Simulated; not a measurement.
Notes on SiAs

```
Si As
1.0
     0.00000    2.60275    2.60275
     2.60275    0.00000    2.60275
     2.60275    2.60275    0.00000
Si As
1 1
Direct
  0.00000 0.00000 0.00000
  0.25000 0.25000 0.25000
```

Level: PBE, no spin polarisation; 420 eV; 11×11×11 Γ-centred mesh; fermi-dirac occupations (width 0.1 eV); the program, fixed geometry.

**Question.** Is it stable against the elements?

**Answer.** 0.69 eV an atom against the elements' usual phases (free molecules for gases, crystals otherwise, with no correction for O₂ or N₂), so at this geometry it isn't bound against them. Relaxing would lower it.

**Question.** How is the charge shared?

**Answer.** Bader charges in e: Si +1.53, As -1.53. In the mean Si gives up most and As takes most.

**Question.** Is the cell too large or too small?

**Answer.** The pressure is 25.1 GPa (compression positive), so with the atoms held at these fractions the cell would first expand.

**Question.** Is there a gap?

**Answer.** It is a metal, with about 1.4 states/eV a cell as the mean within 0.25 eV of the Fermi level, mostly Si p (34 %), As p (22 %) and Si s (18 %).

Origin: a known structure type with other elements, at an estimated volume, so it need not be a known compound. Caveats: many states at the Fermi level without spin polarisation, so a magnetic state may lie lower; atoms or cell far from equilibrium.

Timing: the run behind this (2 atoms in its input) took 23 s on one thread (processor not recorded). The program was a development build.
